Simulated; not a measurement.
Method: PBE, scalar-relativistic; no spin polarisation; PAW, 420 eV, 10×10×10 k-mesh, Gaussian smearing of 0.05 eV. The datasets are the program's generated set soft_2.

A crystal of composition XAu2Si2, relaxed at this level of theory, gives this pattern between 10° and 80°.

Cu Kα1 powder pattern (kinematic, no thermal factors).
```tsv
2θ (°)	relative intensity
17.42	9
22.15	22
28.91	3
33.43	17
33.95	100
35.25	18
41.35	34
45.18	3
46.21	6
47.40	7
49.37	7
54.18	9
55.44	21
59.91	12
62.44	16
62.90	1
64.68	1
66.31	6
67.91	2
70.24	1
70.37	2
70.67	25
71.45	10
74.54	3
78.85	2
79.73	2
```

**Question.** Which lattice and cell does the pattern come from?

**Answer.** Tetragonal, space group I4/mmm (No. 139), a = 4.364 Å, b = 4.364 Å, c = 10.176 Å, α = 90.00°, β = 90.00°, γ = 90.00°. The line positions fix the lattice at most, not the space group, and lines under 1 % of the strongest aren't listed; this is the group of the computed cell.

A compound XAu2Si2 has these computed properties.

| Property | Result |
| --- | --- |
| Band gap | zero (metallic) |
| Density of states at the Fermi level | 0.37 states/(eV·atom) |
| Bader charges | X 1.78; Au -0.90; Si 0.01 e |
| f electrons (orthogonalised atomic orbitals) | X 0.64 |
| Formation energy from the elements (0 K, uncorrected) | -0.56 eV/atom |
| Bulk modulus (Birch–Murnaghan) | 126 GPa |
| Pressure derivative B0′ | 4.8 |

Sites: X on 2a, Au on 4d, Si on 4e.

**Question.** Which element is X?
A. Pa
B. Ra
C. Ac
D. Th

**Answer.** D. X is Th, so the compound is ThAu2Si2.

The Crystallography Open Database holds a cell of this formula and space group, from which this one stands far in volume, proportions or bonds. The database's entry of this formula in the relaxed cell's space group, I4/mmm, has axes of 4.295 × 4.295 × 10.347 Å and 19.09 Å³/atom (1977), the relaxed one 4.364 × 4.364 × 10.176 Å and 19.38.

Spin–orbit coupling, which matters for such heavy elements, is left out.

Wall time of the runs with 5 atoms in the input, where recorded: PBE fixed-volume relaxation (7 runs), 15 to 18 s each; PBE single point, 30 s. They ran on 4 threads of Arm Neoverse V2. Launch command: `dft run input.yaml --threads 4 --pin off --max-ram 8192MiB --backend cpu --events-out ev --progress --plain --runs-dir out`. The times give a sense of scale, and aren't a controlled comparison. The hosts were shared, and the program was a development build.
